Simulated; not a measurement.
Method: DFT PBE, scalar-relativistic, plane waves, PAW. All cells share a 420 eV cutoff and Γ-centred k meshes spaced about 0.3 Å⁻¹ or finer (0.25 for metals, 2π included). No spin polarisation.

Temperature and zero-point effects are left out.

Two relaxed structures of KTl3In3:

A.

```yaml
crystal:
  lattice:
    - [6.94758, 0.00000, 0.00000]
    - [-3.47379, 6.01678, 0.00000]
    - [0.00000, 0.00000, 6.03355]
  atoms:
    - { symbol: K, position: [0.00000, 0.00000, 0.50000] }
    - { symbol: Tl, position: [0.50000, 0.00000, 0.00000] }
    - { symbol: Tl, position: [0.00000, 0.50000, 0.00000] }
    - { symbol: Tl, position: [0.50000, 0.50000, 0.00000] }
    - { symbol: In, position: [0.50000, 0.00000, 0.50000] }
    - { symbol: In, position: [0.00000, 0.50000, 0.50000] }
    - { symbol: In, position: [0.50000, 0.50000, 0.50000] }
```

B.

```yaml
crystal:
  lattice:
    - [3.35902, 1.93933, 5.95419]
    - [-3.35902, 1.93933, 5.95419]
    - [0.00000, -3.87866, 5.95419]
  atoms:
    - { symbol: K, position: [0.50000, 0.50000, 0.50000] }
    - { symbol: Tl, position: [0.50000, 0.50000, 0.00000] }
    - { symbol: Tl, position: [0.00000, 0.50000, 0.50000] }
    - { symbol: Tl, position: [0.50000, 0.00000, 0.50000] }
    - { symbol: In, position: [0.00000, 0.00000, 0.00000] }
    - { symbol: In, position: [0.82906, 0.82906, 0.82906] }
    - { symbol: In, position: [0.17094, 0.17094, 0.17094] }
```

Problem. Which would you expect to be lower, and how large is the difference?

Solution. B is lower, by 25 meV/atom. A has space group P6/mmm (No. 191), 36.0 Å³/atom and no gap on its mesh; B has space group R-3m (No. 166), 33.2 Å³/atom and no gap. Counting all near atoms (those within 1.25 times the shortest distance at each site; a plus sign parts nearer from farther groups; a slash parts the counts of unlike sites), A has K 6, Tl 2+4, In 2+6 and B has K 12, Tl 10, In 1+3/2+6. The denser one is the lower, and pressure would at first widen the difference. Even the lower one lies +0.06 eV/atom against the reference forms of the elements (uncorrected), so neither is stable at this level. Both come from trial cells of a structure search, whose lowest cell (Pm, 33.7 Å³/atom) lies 103 meV/atom below the lower of the two.

For metals, differences of a few meV/atom aren't resolved. These runs have no spin–orbit coupling, which can matter for Tl. Cells relaxed within their symmetry can be saddle points. Some candidate types were left out of the draw beforehand, so a known form may be missing.

Time and hardware: 3 of the runs behind this (PBE cell relaxation; inputs of 7 atoms) needed 59 s to 8.5 min of wall time each, on one thread of Intel Xeon 6975P-C (Granite Rapids). Launch command: `dft run input.yaml --threads 1 --pin off --max-ram 2560MiB --backend cpu --events-out ev --progress --plain --runs-dir out`. The hosts were shared, and the program was a development build.
